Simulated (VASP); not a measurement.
# Cr (P6_3/mmc) in VASP: a series of runs

The runs below take Cr through single point, with BLYP.

Program: VASP 6.6.1. These are calculated values, not measurements. Logs are shortened: lines on timing, memory, paths and dates and some standing lists are left out, and cuts for length are marked.

## (1) The crystal as given

The structure is hexagonal, space group P6_3/mmc (No. 194). The conventional cell has a = 2.520 Å, b = 2.520 Å, c = 8.952 Å, α = 90.00°, β = 90.00°, γ = 120.00°. Around Cr (site symmetry -3m) lie 12 Cr at 2.52 to 2.67 Å. Cr (site symmetry -6m2) has 12 Cr at 2.52 to 2.67 Å as nearest neighbours.

This isn't the form of Cr at room conditions, which is bcc.

## (2) Single point, BLYP

Input file INCAR:

```
  PREC = Accurate
  ENCUT = 520
  EDIFF = 1E-7
  ISMEAR = -1
  SIGMA = 0.1
  LREAL = False
  LASPH = True
  NELM = 100
  ALGO = Normal
  ISIF = 2
  LWAVE = False
  LCHARG = False
  GGA = B5
  ALDAX = 1.0
  AGGAX = 1.0
  AGGAC = 1.0
  ALDAC = 0.0
  NBANDS = 32
```

Input file KPOINTS:

```
Automatic mesh
0
Gamma
  19 19 5
```

Input file POSCAR:

```
Cr
1.0
    2.5204727940      0.0000000000      0.0000000000
   -1.2602363970      2.1827934692      0.0000000000
    0.0000000000      0.0000000000      8.9520916914
Cr
4
Direct
    0.0000000000      0.0000000000      1.0000000000
    1.0000000000      1.0000000000      0.5000000000
    0.3333333333      0.6666666667      0.2500000000
    0.6666666667      0.3333333333      0.7500000000
```

Potentials or basis: VASP PAW PBE potentials, release 64 (Cr_pv).

Started as:

```sh
cat potpaw_PBE.64/Cr_pv/POTCAR > POTCAR
mpirun -np 1 vasp_std > vasp.out
```

OUTCAR:

```text
PREC = Accurate
   ENCUT = 520
   EDIFF = 1E-7
   ISMEAR = -1
   LREAL = False
   LASPH = True
   NELM = 100
   ISIF = 2
   GGA = B5

 ion  position               nearest neighbor table
   1  0.000  0.000  0.000-   3 2.67   4 2.67   4 2.67   3 2.67   4 2.67   3 2.67
   2  0.000  0.000  0.500-   3 2.67   4 2.67   4 2.67   3 2.67   4 2.67   3 2.67
   3  0.333  0.667  0.250-   1 2.67   2 2.67   1 2.67   2 2.67   1 2.67   2 2.67
   4  0.667  0.333  0.750-   1 2.67   2 2.67   1 2.67   2 2.67   1 2.67   2 2.67

  LATTYP: Found a hexagonal cell.
 ALAT       =     2.5204727940
 C/A-ratio  =     3.5517509702

  Lattice vectors:

 A1 = (   2.5204727940,   0.0000000000,   0.0000000000)
 A2 = (  -1.2602363970,   2.1827934692,   0.0000000000)
 A3 = (   0.0000000000,   0.0000000000,   8.9520916914)

Analysis of symmetry for initial positions (statically):
=====================================================================
 Subroutine PRICEL returns:
 Original cell was already a primitive cell.

 Routine SETGRP: Setting up the symmetry group for a
 hexagonal supercell.

 Subroutine GETGRP returns: Found 24 space group operations
 (whereof 12 operations were pure point group operations)
 out of a pool of 24 trial point group operations.

The static configuration has the point symmetry D_3d.
 The point group associated with its full space group is D_6h.

Analysis of symmetry for dynamics (positions and initial velocities):
=====================================================================
 Subroutine PRICEL returns:
 Original cell was already a primitive cell.

 Routine SETGRP: Setting up the symmetry group for a
 hexagonal supercell.

 Subroutine GETGRP returns: Found 24 space group operations
 (whereof 12 operations were pure point group operations)
 out of a pool of 24 trial point group operations.

The dynamic configuration has the point symmetry D_3d.
 The point group associated with its full space group is D_6h.

 Subroutine INISYM returns: Found 24 space group operations
 (whereof 12 operations are pure point group operations),
 and found     1 'primitive' translations

----------------------------------------------------------------------------------------

                                     Primitive cell

  volume of cell :      49.2515

  direct lattice vectors                    reciprocal lattice vectors
     2.520472794  0.000000000  0.000000000     0.396750960  0.229064273  0.000000000
    -1.260236397  2.182793469  0.000000000     0.000000000  0.458128547  0.000000000
     0.000000000  0.000000000  8.952091691     0.000000000  0.000000000  0.111705737

  length of vectors
     2.520472794  2.520472794  8.952091691     0.458128547  0.458128547  0.111705737

  position of ions in fractional coordinates (direct lattice)
     0.000000000  0.000000000  0.000000000
     0.000000000  0.000000000  0.500000000
     0.333333333  0.666666667  0.250000000
     0.666666667  0.333333333  0.750000000

  ion indices of the primitive-cell ions
   primitive index   ion index
                 1           1
                 2           2
                 3           3
                 4           4

----------------------------------------------------------------------------------------

 KPOINTS: Automatic mesh

Automatic generation of k-mesh.
 Grid dimensions read from file:
 generate k-points for:   19   19    5

 Generating k-lattice:

  Cartesian coordinates                     Fractional coordinates (reciprocal lattice)
     0.020881629  0.012056014  0.000000000     0.052631579  0.000000000  0.000000000
     0.000000000  0.024112029  0.000000000     0.000000000  0.052631579  0.000000000
     0.000000000  0.000000000  0.022341147     0.000000000  0.000000000  0.200000000

  Length of vectors
     0.024112029  0.024112029  0.022341147

  Shift w.r.t. Gamma in fractional coordinates (k-lattice)
     0.000000000  0.000000000  0.000000000

 Subroutine IBZKPT returns following result:
 ===========================================

 Found    120 irreducible k-points:

 Following reciprocal coordinates:
            Coordinates               Weight
  0.000000  0.000000  0.000000      1.000000
  0.052632  0.000000  0.000000      6.000000
  0.105263  0.000000  0.000000      6.000000
  0.157895  0.000000  0.000000      6.000000
  0.210526  0.000000  0.000000      6.000000
  0.263158  0.000000  0.000000      6.000000
[... 16 lines left out ...]
  0.263158  0.105263  0.000000     12.000000
  0.315789  0.105263  0.000000     12.000000
 [... further k-points ...]
   k-points           NKPTS =    120   k-points in BZ     NKDIM =    120   number of bands    NBANDS=     32
   number of dos      NEDOS =    301   number of ions     NIONS =      4
   total plane-waves  NPLWV =  28000
   dimension x,y,z NGX =    20 NGY =   20 NGZ =   70
   dimension x,y,z NGXF=    40 NGYF=   40 NGZF=  140
   ions per type =               4
   NGX,Y,Z   is equivalent  to a cutoff of  13.19, 13.19, 13.00 a.u.
   NGXF,Y,Z  is equivalent  to a cutoff of  26.38, 26.38, 26.00 a.u.
 SYSTEM =  unknown system
   PREC   = accura    normal or accurate (medium, high low for compatibility)
   ISTART =      0    job   : 0-new  1-cont  2-samecut
   ICHARG =      2    charge: 1-file 2-atom 10-const
   ISPIN  =      1    spin polarized calculation?
   LNONCOLLINEAR =      F non collinear calculations
   LSORBIT =      F    spin-orbit coupling
   LASPH  =      T    aspherical Exc in radial PAW
   ENCUT  =  520.0 eV  38.22 Ry    6.18 a.u.   4.69  4.69 16.64*2*pi/ulx,y,z
   NELM   =    100;   NELMIN=  2; NELMDL= -5     # of ELM steps
   EDIFF  = 0.1E-06   stopping-criterion for ELM
   LREAL  =      F    real-space projection
   EDIFFG = 0.1E-05   stopping-criterion for IOM
   NSW    =      0    number of steps for IOM
   IBRION =     -1    ionic relax: 0-MD 1-quasi-New 2-CG
   NFREE  =      0    steps in history (QN), initial steepest desc. (CG)
   ISIF   =      2    stress and relaxation
   ISYM   =      2    0-nonsym 1-usesym 2-fastsym
   POTIM  = 0.5000    time-step for ionic-motion
   TEBEG  =    0.0;   TEEND  =   0.0 temperature during run
   PSTRESS=    0.0 pullay stress
   NELECT =      48.0000    total number of electrons
   NUPDOWN=      -1.0000    fix difference up-down
   EMIN   =  10.00;   EMAX   =-10.00  energy-range for DOS
   EFERMI =   0.00;   METHOD = LEGACY
   ISMEAR =    -1;   SIGMA  =   0.10  broadening in eV -4-tet -1-fermi 0-gaus
   EFERMI_NEDOS =   21; number of points for ismear=-14 and -15
   IALGO  =     38    algorithm
   IMIX   =      4    mixing-type and parameters
     AMIX     =   0.40;   BMIX     =  1.00
     AMIX_MAG =   1.60;   BMIX_MAG =  1.00
  volume/ion in A,a.u.               =      12.31        83.09
  Fermi-wavevector in a.u.,A,eV,Ry     =   1.623113  3.067239 35.844507  2.634497
  Thomas-Fermi vector in A             =   2.716616
   LORBIT       =      0    0 simple, 1 ext, 2 COOP (PROOUT), +10 PAW based schemes
   GGA     = B5    functional components
   LHFCALC =     F    Hartree Fock is set to
   AEXX    =    0.0000 exact exchange contribution
   IVDW    =     0    specifies the selected vdW correction
   LEPSILON=     F    determine dielectric tensor
   LRPA    =     F    only Hartree local field effects (RPA)
 non-spin polarized calculation
  energy-cutoff  :      520.00
  volume of cell :       49.25
 maximum number of plane-waves:      1360
 NGX is ok and might be reduce to    20
   NGX =  9   NGY =  9   NGZ = 33

 number of electron      47.9999987 magnetization

 Free energy of the ion-electron system (eV)
  ---------------------------------------------------
  ext. energy  EPLUGINS =         0.00000000
  ---------------------------------------------------
  free energy    TOTEN  =       -31.94849886 eV

  energy without entropy =      -31.72502105  energy(sigma->0) =      -31.83675995

 E-fermi :  10.4096     XC(G=0): -12.7148

 val. band max:       10.4089029255   @ k =   0.1053   0.0526   0.0000
 cond. band min:      10.4102135711   @ k =   0.2632   0.2632   0.2000
 fundamental gap:      0.0013106455
 Fermi energy:        10.4095505543

 k-point     1 :       0.0000    0.0000    0.0000
  band No.  band energies     occupation
      1     -32.6909      2.00000
      2     -32.3935      2.00000
      3     -32.3843      2.00000
      4     -32.0773      2.00000
      5     -31.9396      2.00000
      6     -31.9396      2.00000
[... 24 lines left out ...]
     31      11.8978      0.00000
     32      11.8978      0.00000

 k-point     2 :       0.0526    0.0000    0.0000
  band No.  band energies     occupation
      1     -32.6841      2.00000
      2     -32.3919      2.00000
      3     -32.3827      2.00000
      4     -32.0781      2.00000
      5     -31.9601      2.00000
      6     -31.9453      2.00000
[... 24 lines left out ...]
     31      11.9043      0.00000
     32      11.9419      0.00000

 k-point     3 :       0.1053    0.0000    0.0000
  band No.  band energies     occupation
      1     -32.6641      2.00000
      2     -32.3880      2.00000
      3     -32.3792      2.00000
      4     -32.0807      2.00000
      5     -32.0190      2.00000
      6     -31.9896      2.00000
[... 24 lines left out ...]
     31      11.9070      0.00000
     32      12.0476      0.00000

 k-point     4 :       0.1579    0.0000    0.0000
  band No.  band energies     occupation
      1     -32.6324      2.00000
      2     -32.3856      2.00000
      3     -32.3782      2.00000
      4     -32.1085      2.00000
      5     -32.0874      2.00000
      6     -32.0744      2.00000
[... 24 lines left out ...]
     31      11.8959      0.00000
     32      12.0083      0.00000

 k-point     5 :       0.2105    0.0000    0.0000
  band No.  band energies     occupation
      1     -32.5914      2.00000
      2     -32.3936      2.00000
      3     -32.3912      2.00000
      4     -32.2170      2.00000
      5     -32.1820      2.00000
      6     -32.1459      2.00000
[... 584 lines left out ...]
     31      11.8360      0.00000
     32      12.0694      0.00000

 k-point    22 :       0.2105    0.1053    0.0000
  band No.  band energies     occupation
      1     -32.5297      2.00000
      2     -32.4475      2.00000
      3     -32.4386      2.00000
      4     -32.3423      2.00000
      5     -32.3243      2.00000
      6     -32.2112      2.00000
[... 24 lines left out ...]
     31      11.9767      0.00000
     32      12.3215      0.00000

 k-point    23 :       0.2632    0.1053    0.0000
  band No.  band energies     occupation
      1     -32.5239      2.00000
      2     -32.5207      2.00000
      3     -32.4637      2.00000
      4     -32.4422      2.00000
      5     -32.4244      2.00000
      6     -32.2325      2.00000
[... 24 lines left out ...]
     31      12.4076      0.00000
     32      12.5346      0.00000

 k-point    24 :       0.3158    0.1053    0.0000
  band No.  band energies     occupation
      1     -32.6026      2.00000
      2     -32.5850      2.00000
      3     -32.5295      2.00000
      4     -32.5066      2.00000
      5     -32.4187      2.00000
      6     -32.2435      2.00000
[... 24 lines left out ...]
     31      12.6726      0.00000
     32      12.7189      0.00000

 [... further k-points ...]

------------------------ aborting loop because EDIFF is reached ----------------------------------------

  FORCE on cell =-STRESS in cart. coord.  units (eV):
  Direction    XX          YY          ZZ          XY          YZ          ZX
  --------------------------------------------------------------------------------------
  -------------------------------------------------------------------------------------
  Total       -0.0475826     -0.0475826     -0.0247729      0.0000000      0.0000000     -0.0000000
  in kB       -1.5478875     -1.5478875     -0.8058764      0.0000000      0.0000000     -0.0000000
  external PRESSURE =      -1.3005505 kB  Pullay stress =       0.0000000 kB

 VOLUME and BASIS-vectors are now :
 -----------------------------------------------------------------------------
  energy-cutoff  :      520.00
  volume of cell :       49.25
      direct lattice vectors                 reciprocal lattice vectors
     2.520472794  0.000000000  0.000000000     0.396750960  0.229064273  0.000000000
    -1.260236397  2.182793469  0.000000000     0.000000000  0.458128547  0.000000000
     0.000000000  0.000000000  8.952091691     0.000000000  0.000000000  0.111705737

 POSITION                                       TOTAL-FORCE (eV/Angst)
 -----------------------------------------------------------------------------------
      0.00000      0.00000      0.00000         0.000000     -0.000000     -0.000000
      0.00000      0.00000      4.47605         0.000000     -0.000000     -0.000000
     -0.00000      1.45520      2.23802        -0.000000      0.000000     -0.000000
      1.26024      0.72760      6.71407         0.000000     -0.000000      0.000000
 -----------------------------------------------------------------------------------
    total drift:                                0.000000     -0.000000      0.000000

  FREE ENERGIE OF THE ION-ELECTRON SYSTEM (eV)
  ---------------------------------------------------
  free  energy   TOTEN  =       -31.9484988551 eV

  energy  without entropy=      -31.7250210493  energy(sigma->0) =      -31.83675995
```

Run time: 2.9 min. Hardware: 1 thread of Intel Xeon Platinum 8488C (Sapphire Rapids), shared host; peak memory 0.26 GiB.

Results:

```yaml
Free_energy: -31.9485 eV
Pressure: -0.1 GPa
Band_gap_on_the_k_mesh: none (metal or under the smearing width)
```

Caveat: the PAW data sets were made with another functional, which shifts forces and pressure a little; the run has no spin polarisation.

## (3) Single point, BLYP

This run uses another cell than the first one, of 11.33 Å³/atom, 0.920 times its volume.

Input file INCAR:

```
SYSTEM = Cr
  PREC = Accurate
  ENCUT = 520
  EDIFF = 1E-6
  ISMEAR = -1
  SIGMA = 0.1
  LREAL = .False.
  LASPH = .True.
  NELM = 80
  ALGO = Normal
  ISIF = 2
  LWAVE = .False.
  LCHARG = .False.
  GGA = B5
  ALDAX = 1.0
  AGGAX = 1.0
  AGGAC = 1.0
  ALDAC = 0.0
  NBANDS = 32
```

Input file KPOINTS:

```
Automatic mesh
0
Gamma
  16 16 4
  0 0 0
```

Input file POSCAR:

```
Cr
1.0
    2.4513836762      0.0000000000      0.0000000000
   -1.2256918381      2.1229605380      0.0000000000
    0.0000000000      0.0000000000      8.7067043504
Cr
4
Direct
    0.0000000000      0.0000000000      1.0000000000
    1.0000000000      1.0000000000      0.5000000000
    0.3333333333      0.6666666667      0.2500000000
    0.6666666667      0.3333333333      0.7500000000
```

Potentials or basis: VASP PAW PBE potentials, release 64 (Cr_pv).

Started as:

```sh
cat potpaw_PBE.64/Cr_pv/POTCAR > POTCAR
mpirun -np 1 vasp_std > vasp.out
```

Wall time 1.9 min (1 thread of Intel Xeon Platinum 8488C (Sapphire Rapids), shared host); peak memory 0.22 GiB.

Results (log left out):

```
Free energy            : -31.7065 eV
Pressure               : 21.2 GPa
Band gap on the k mesh : none (metal or under the smearing width)
```

Stress tensor (GPa, compression positive):
```
22.01  0.00  0.00
 0.00 22.01  0.00
 0.00  0.00 19.50
```

Levels at points of the mesh, in eV from the Fermi level:
```tsv
k point	band 20	band 21	band 22	band 23	band 24	band 25	band 26	band 27	band 28	band 29
(0.00, 0.00, 0.00)	-0.51	-0.51	-0.42	-0.42	-0.26	-0.26	-0.15	-0.15	0.16	1.21
(0.50, 0.00, 0.00)	-1.59	-0.68	-0.33	-0.23	0.96	0.96	2.14	2.38	2.43	2.68
(0.00, 0.00, 0.50)	-0.90	-0.44	-0.44	-0.44	-0.44	-0.24	-0.24	-0.24	-0.24	1.39
(0.50, 0.00, 0.50)	-1.71	0.10	0.10	0.26	0.26	0.74	0.74	1.96	1.96	2.95
```

Caveat: so large a pressure means that the cell lies far from this level's equilibrium, or that cutoff or potentials fall short; the potentials were made for another functional, which shifts forces and pressure; the run has no spin polarisation. Spin polarisation is off, so any magnetic state and its effect on volume and gap are missing.

(Part 1 of 2 ends here.)
